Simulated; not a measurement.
WS2 as a single layer and stacked, in a plane-wave code: the sheet was relaxed with r2SCAN, the bulk with r2SCAN+rVV10. Computed values alone, no measurements; non-magnetic cells, some hypothetical.

- 1T monolayer: the sheet's in-plane cell has a = 3.232 Å, b = 3.232 Å (γ = 120.0°), and its outermost atoms lie 3.08 Å apart along the normal. Around W lie 6 S at 2.42 Å; around S lie 3 W at 2.42 Å.
- CdI2 type: space group P-3m1 (No. 164), trigonal; conventional cell a = 3.229 Å, c = 5.994 Å, 18.04 Å³ an atom. W has 6 S at 2.42 Å; S has 3 W at 2.42 Å.
- CdCl2 type: space group R-3m (No. 166), trigonal; a = 3.197 Å, c = 18.261 Å in the conventional setting, 17.96 Å³ an atom. Around W lie 6 S at 2.42 Å; around S lie 3 W at 2.42 Å.

Bulk gaps (eV; d direct, i indirect): CdI2 type: r2SCAN none (overlap 1.64); CdCl2 type: r2SCAN none (overlap 1.32).

**Question.** What happens to the gap in the single layer?

**Answer.** r2SCAN none (overlap 1.53) eV. With r2SCAN that is +0.11 eV against CdI2 type.

**Question.** How does the in-plane lattice length compare?

**Answer.** 3.232 Å in the sheet, 3.229 Å in CdI2 type, 3.197 Å in CdCl2 type (the functionals differ).

The runs are scalar-relativistic, without spin-orbit coupling.

Where bands overlap the cell is a metal at that level, and these k meshes limit energies, forces and stress.

For some runs the program warns that the potential is rough where the density is thin, which bears on the empty states there.

Run times: 12 timed runs behind this (inputs of 3 atoms) took 2.9 to 41 s of wall time each (median 7.7 s), on 2 threads of AMD EPYC 7R13 (Zen 3) or Arm Neoverse V1, plus one NVIDIA H100 GPU for 2 of the runs. The hosts were shared with other jobs. The program was a development build.
